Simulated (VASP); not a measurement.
# AlAs in VASP: one cell, several levels of theory, part 2 of 2

VASP 6.6.1, plane waves, PAW. The steps go on from the part before.

## Step 3: r2SCAN at this geometry

The input, INCAR:

```
ENCUT = 520.000000
SIGMA = 0.010000
EDIFF = 1.00e-07
ALGO = Normal
METAGGA = R2SCAN
PREC = Accurate
IBRION = -1
ISIF = 2
ISMEAR = 0
NBANDS = 11
NELM = 120
NSW = 0
LASPH = .TRUE.
LCHARG = .FALSE.
LWAVE = .FALSE.
LREAL = .FALSE.
```

The input, KPOINTS:

```
KPOINTS created by Atomic Simulation Environment
0
Gamma
8 8 8
0 0 0
```

The input, KPOINTS_OPT:

```
special points
6
Reciprocal
0.0000000000 0.0000000000 0.0000000000 1
-0.5000000000 -0.5000000000 0.0000000000 1
-0.3750000000 -0.3750000000 0.2500000000 1
-0.3750000000 0.0000000000 0.3750000000 1
0.0000000000 0.0000000000 0.5000000000 1
-0.5000000000 -0.2500000000 0.2500000000 1
```

The input, POSCAR:

```
Al As
 1.0000000000000000
     0.0000000000000000    2.8389246376999999    2.7253676522000001
     2.8389246376999999    0.0000000000000000    2.7253676522000001
     2.8389246376999999    2.8389246376999999    0.0000000000000000
 Al  As
   1   1
Cartesian
  0.0000000000000000  0.0000000000000000  0.0000000000000000
  1.4194623188500000  1.4194623188500000  1.3626838261000001
```

Started as:

```bash
$ mpirun -np 1 vasp_std
```

Standard output, without the iteration lines:

```text
POSCAR found type information on POSCAR AlAs
 POSCAR found :  2 types and       2 ions
 -----------------------------------------------------------------------------
|                                                                             |
|                                                                             |
|     You enforced a specific xc type in the INCAR file but a different       |
|     I HOPE YOU KNOW WHAT YOU ARE DOING!                                     |
|                                                                             |
 -----------------------------------------------------------------------------

 LDA part: xc-table for (None), standard interpolation
 POSCAR, INCAR and KPOINTS ok, starting setup
 FFT: planning ... GRIDC
 FFT: planning ... GRID_SOFT
 FFT: planning ... GRID
 WAVECAR not read
 entering main loop
 Start KPOINTS_OPT (optional k-point list driver)
k-point batch [1-6\6]
```

OSZICAR:

```text
N       E                     dE             d eps       ncg     rms          rms(c)
DAV:   1     0.973700826338E+00    0.97370E+00   -0.31009E+03  1306   0.567E+02
DAV:   2    -0.228230873346E+02   -0.23797E+02   -0.22557E+02  1630   0.916E+01
DAV:   3    -0.238920703706E+02   -0.10690E+01   -0.10673E+01  1639   0.193E+01
DAV:   4    -0.239003441889E+02   -0.82738E-02   -0.82732E-02  1534   0.204E+00
DAV:   5    -0.239004951884E+02   -0.15100E-03   -0.15100E-03  1616   0.269E-01    0.450E+00
DAV:   6    -0.226610667673E+02    0.12394E+01   -0.62869E-01  1464   0.357E+00    0.262E+00
DAV:   7    -0.226626505006E+02   -0.15837E-02   -0.19035E-01  1430   0.204E+00    0.105E+00
DAV:   8    -0.226686887645E+02   -0.60383E-02   -0.11706E-02  1609   0.682E-01    0.207E-01
DAV:   9    -0.226685252830E+02    0.16348E-03   -0.14961E-03  1527   0.168E-01    0.137E-01
DAV:  10    -0.226685611845E+02   -0.35901E-04   -0.11759E-04  1547   0.839E-02    0.411E-02
DAV:  11    -0.226685586849E+02    0.24996E-05   -0.70706E-06  1493   0.131E-02    0.220E-02
DAV:  12    -0.226685594459E+02   -0.76098E-06   -0.42749E-06  1516   0.866E-03    0.467E-03
DAV:  13    -0.226685596363E+02   -0.19040E-06   -0.52099E-07  1460   0.315E-03    0.587E-04
DAV:  14    -0.226685595800E+02    0.56262E-07   -0.17233E-08   856   0.832E-04
   1 F= -.22668560E+02 E0= -.22668560E+02  d E =-.536757E-39
       N       E                     dE             ncg
DAV:   1     0.861819205778E+03   -0.13658E+04      132
DAV:   2     0.717481401488E+03   -0.14434E+03      183
DAV:   3     0.711634525807E+03   -0.58469E+01      163
DAV:   4     0.711585010569E+03   -0.49515E-01      167
DAV:   5     0.711584135233E+03   -0.87534E-03      159
DAV:   6     0.711584108091E+03   -0.27141E-04      175
DAV:   7     0.711584107103E+03   -0.98883E-06      156
DAV:   8     0.711584107067E+03   -0.35840E-07      146
```

From OUTCAR:

```text
k-points           NKPTS =     59   k-points in BZ     NKDIM =     59   number of bands    NBANDS=     11

   NELECT =       8.0000    total number of electrons

   dimension x,y,z NGX =    30 NGY =   30 NGZ =   30
   dimension x,y,z NGXF=    60 NGYF=   60 NGZF=   60

  energy-cutoff  :      520.00
  volume of cell :       43.93
      direct lattice vectors                 reciprocal lattice vectors
     0.000000000  2.838924638  2.725367652    -0.176123027  0.176123027  0.183461486
     2.838924638  0.000000000  2.725367652     0.176123027 -0.176123027  0.183461486
     2.838924638  2.838924638  0.000000000     0.176123027  0.176123027 -0.183461486

 k-points in reciprocal lattice and weights: KPOINTS created by Atomic Simulation Env
   0.00000000  0.00000000  0.00000000       0.002
   0.12500000  0.00000000  0.00000000       0.016
   0.25000000  0.00000000  0.00000000       0.016
   0.37500000  0.00000000  0.00000000       0.016
   0.50000000  0.00000000  0.00000000       0.008
   0.12500000  0.12500000  0.00000000       0.004
   0.25000000  0.12500000  0.00000000       0.016
   0.37500000  0.12500000  0.00000000       0.016
[... 51 more k-points ...]

 E-fermi :   4.1641

 k-point     1 :       0.0000    0.0000    0.0000
  band No.  band energies     occupation
      1      -8.5634      2.00000
      2       3.8763      2.00000
      3       3.8763      2.00000
      4       4.0752      2.00000
      5       6.9142      0.00000
      6       8.6753      0.00000
      7       8.7431      0.00000
      8       8.7431      0.00000
      9      13.1381      0.00000
     10      13.8596      0.00000
     11      13.9045      0.00000

 k-point     2 :       0.1250    0.0000    0.0000
  band No.  band energies     occupation
      1      -8.3964      2.00000
      2       2.5430      2.00000
      3       3.6865      2.00000
      4       3.8632      2.00000
      5       7.5164      0.00000
      6       8.9689      0.00000
      7       9.0312      0.00000
      8       9.2894      0.00000
      9      12.6329      0.00000
     10      13.1688      0.00000
     11      14.6032      0.00000

 k-point     3 :       0.2500    0.0000    0.0000
  band No.  band energies     occupation
      1      -7.9318      2.00000
      2       0.4685      2.00000
      3       3.3101      2.00000
      4       3.5640      2.00000
      5       7.2076      0.00000
      6       9.2752      0.00000
      7       9.4498      0.00000
      8      11.2282      0.00000
      9      12.7887      0.00000
     10      12.9000      0.00000
     11      14.3092      0.00000

 k-point     4 :       0.3750    0.0000    0.0000
  band No.  band energies     occupation
      1      -7.3263      2.00000
      2      -1.2055      2.00000
      3       3.0071      2.00000
      4       3.3263      2.00000
      5       6.8244      0.00000
      6       9.0442      0.00000
      7       9.4083      0.00000
      8      12.4432      0.00000
      9      14.0749      0.00000
     10      14.4171      0.00000
     11      14.8702      0.00000

 k-point     5 :       0.5000    0.0000    0.0000
  band No.  band energies     occupation
      1      -6.9993      2.00000
      2      -1.8999      2.00000
      3       2.8963      2.00000
      4       3.2400      2.00000
      5       6.6831      0.00000
      6       8.8976      0.00000
      7       9.3011      0.00000
      8      12.4384      0.00000
      9      15.9748      0.00000
     10      16.3865      0.00000
     11      16.6691      0.00000

 k-point     6 :       0.1250    0.1250    0.0000
  band No.  band energies     occupation
      1      -8.3295      2.00000
      2       2.7444      2.00000
      3       3.3205      2.00000
      4       3.3205      2.00000
      5       7.9560      0.00000
      6       8.2861      0.00000
      7       9.6142      0.00000
      8       9.6142      0.00000
      9      12.3396      0.00000
     10      13.4518      0.00000
     11      15.1127      0.00000

 k-point     7 :       0.2500    0.1250    0.0000
  band No.  band energies     occupation
      1      -7.9521      2.00000
      2       1.0459      2.00000
      3       2.8808      2.00000
      4       3.1039      2.00000
      5       7.7000      0.00000
      6       8.7584      0.00000
      7      10.1875      0.00000
      8      10.2942      0.00000
      9      12.4853      0.00000
     10      13.7402      0.00000
     11      15.5223      0.00000

 k-point     8 :       0.3750    0.1250    0.0000
  band No.  band energies     occupation
      1      -7.3743      2.00000
      2      -0.6883      2.00000
      3       2.6126      2.00000
      4       2.7110      2.00000
      5       7.4275      0.00000
      6       9.2682      0.00000
      7       9.9921      0.00000
      8      10.6107      0.00000
      9      14.0250      0.00000
     10      15.1687      0.00000
     11      15.5549      0.00000

 k-point     9 :       0.5000    0.1250    0.0000
  band No.  band energies     occupation
      1      -6.9201      2.00000
      2      -1.6972      2.00000
      3       2.3523      2.00000
      4       2.6031      2.00000
      5       7.2753      0.00000
      6       9.1544      0.00000
      7       9.6030      0.00000
      8      12.3000      0.00000
      9      14.1968      0.00000
     10      16.4438      0.00000
     11      16.9489      0.00000

 k-point    10 :      -0.3750    0.1250    0.0000
  band No.  band energies     occupation
      1      -7.0552      2.00000
      2      -1.4346      2.00000
      3       2.1976      2.00000
      4       2.8484      2.00000
      5       7.4215      0.00000
      6       9.2117      0.00000
      7       9.4383      0.00000
      8      12.8425      0.00000
      9      13.8784      0.00000
     10      14.7510      0.00000
     11      16.2902      0.00000

 k-point    11 :      -0.2500    0.1250    0.0000
  band No.  band energies     occupation
      1      -7.6186      2.00000
      2      -0.1074      2.00000
      3       2.3454      2.00000
      4       3.2666      2.00000
      5       7.8168      0.00000
      6       9.4403      0.00000
      7       9.4661      0.00000
      8      11.2346      0.00000
      9      12.0691      0.00000
     10      14.5814      0.00000
     11      15.9663      0.00000

[... the tables of k-points 12 to 59 left out ...]

  Total        0.7001663      0.7001663      1.3152071      0.0000000     -0.0000000     -0.0000000
  in kB       25.5357691     25.5357691     47.9669275      0.0000000     -0.0000000     -0.0000000
  external PRESSURE =      33.0128219 kB  Pullay stress =       0.0000000 kB

 POSITION                                       TOTAL-FORCE (eV/Angst)
 -----------------------------------------------------------------------------------
      0.00000      0.00000      0.00000        -0.000000     -0.000000     -0.000000
      1.41946      1.41946      1.36268         0.000000      0.000000      0.000000
 -----------------------------------------------------------------------------------
    total drift:                                0.000000      0.000000      0.000001

  FREE ENERGIE OF THE ION-ELECTRON SYSTEM (eV)
  ---------------------------------------------------
  free  energy   TOTEN  =       -22.6685595800 eV

  energy  without entropy=      -22.6685595800  energy(sigma->0) =      -22.66855958
```

Hardware: 1 MPI rank of Intel Xeon Platinum 8488C, shared host.

The levels at the points of KPOINTS_OPT are read from vasprun.xml.

Band energies at the special points (eV, zero at the top of v, the last band that the electrons fill by count):

```
point    v−1      v     c   c+1
    Γ  -0.20   0.00  2.84  4.60
    X  -2.64  -2.64  1.47  2.29
    U  -3.75  -2.25  2.27  5.03
    K  -3.76  -1.95  2.59  5.56
    L  -1.18  -0.84  2.61  4.82
    W  -3.51  -3.11  4.45  5.92
```

The r2SCAN gap is 1.47 eV and indirect (Γ to X), with 2.84 eV as the least direct one. The pressure is 3.30 GPa; the forces vanish within 0.01 eV/Å.

## Step 4: Summary

This closing draws on all 2 parts.

| level | gap (eV) | pressure (GPa) | unnamed code: gap (eV) | unnamed code: pressure (GPa) |
| --- | --- | --- | --- | --- |
| PBE | 1.12 | 5.40 | 1.13 | 5.18 |
| r2SCAN | 1.47 | 3.30 | 1.48 | 3.32 |

In words: The gap spans 1.12 eV (PBE) to 1.47 eV (r2SCAN). At this one volume the pressure spans 3.3 GPa (r2SCAN) to 5.4 GPa (PBE): PBE wants the largest cell and r2SCAN the smallest. The two programs agree on the gap within 0.02 eV, far less than the spread between functionals. Datasets and cutoffs are each program's own. VASP's cell holds 8 valence electrons and the unnamed code's 18.

Wall times with 2 atoms in the input: PBE single point, 24 s; r2SCAN single point, 90 s. They ran on one MPI rank of Intel Xeon Platinum 8488C. This isn't a like-for-like benchmark. The machines were shared with other jobs.
